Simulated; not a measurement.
# Slab of hcp Cd (0001), 5 layers

The slab is cut from the hcp crystal, the stable phase, as relaxed on PAW files (21.88 Å³/atom), with 16 Å of vacuum and a dipole correction:

```yaml
crystal:
  lattice:
    - [2.97907, 0.00000, 0.00000]
    - [-1.48954, 2.57995, 0.00000]
    - [0.00000, 0.00000, 27.38740]
  atoms:
    - { symbol: Cd, position: [0.00000, 0.00000, 0.29210] }
    - { symbol: Cd, position: [0.33333, 0.66667, 0.39605] }
    - { symbol: Cd, position: [0.00000, 0.00000, 0.50000] }
    - { symbol: Cd, position: [0.33333, 0.66667, 0.60395] }
    - { symbol: Cd, position: [0.00000, 0.00000, 0.70790] }
```

Computed with an electronic-structure code; functional r²SCAN, scalar-relativistic. Settings: a Γ-centred 16×16×1 k mesh, Fermi–Dirac smearing of 0.1 eV, no spin polarisation. Methods: LAPW: all electrons, basis error target 1 meV/atom; PAW: frozen-core files, cutoff 500 eV.

The bulk energy comes from a cell in the slab's orientation on a 16×16×7 mesh. The surface energy is (E(slab) − N·E(bulk))/2A at zero smearing, the mean of both faces; thin slabs carry quantum-size effects.

The PAW files were made under PBE.

As cut, the LAPW slab lies 0.295 eV above 5 atoms of bulk. What surface energy is that?

Over two faces of 7.69 Å² it is 19.2 meV/Å², and times 16.02 J/m² per eV/Å² that gives γ = 0.307 J/m².

What do relaxation and the other method give, and what work function comes out?



```json
{"method": "LAPW", "γ as cut (J/m²)": "0.307", "γ relaxed (J/m²)": "0.286", "Φ as cut (eV)": "3.77", "Φ relaxed (eV)": "3.74"}
{"method": "PAW", "γ as cut (J/m²)": "0.307", "γ relaxed (J/m²)": "0.286", "Φ as cut (eV)": "3.77", "Φ relaxed (eV)": "3.74"}
```

How do the spacings between the planes relax?

From the bottom face up: d12 -2.2 % of 2.847 Å, d23 -4.4 % of 2.847 Å, d34 -4.4 % of 2.847 Å, d45 -2.2 % of 2.847 Å.

What changes if the images along the normal are cut off in place of the dipole correction?

LAPW then gives: no gap, work function 3.74 eV; PAW: no gap, work function 3.74 eV.

What changes if the vacuum is set to 11 Å?

LAPW then gives: no gap, work function 3.73 eV; PAW: no gap, work function 3.73 eV. The program warns that the vacuum is too thin.

A 3d core hole is made on one atom of each kind in every 1×1 cell (PAW hole dataset, neutral cell, valence without spin). What does it cost by layer?

layer 1 407.95 eV, layer 2 408.05 eV, layer 3 408.07 eV. Shifts between layers mean more than the absolute values, and a whole layer of holes screens otherwise than one hole.

Run times: 11 timed runs behind this (inputs of 2 to 5 atoms) took 7.2 s to 3.1 min of wall time each (median 81 s), on 2 threads of Arm Neoverse V1. Launch command: `dft run input.yaml --threads 2 --pin off --max-ram 5120MiB --backend cpu --events-out ev --progress --plain --runs-dir out`. The hosts were shared, and the program was a development build.
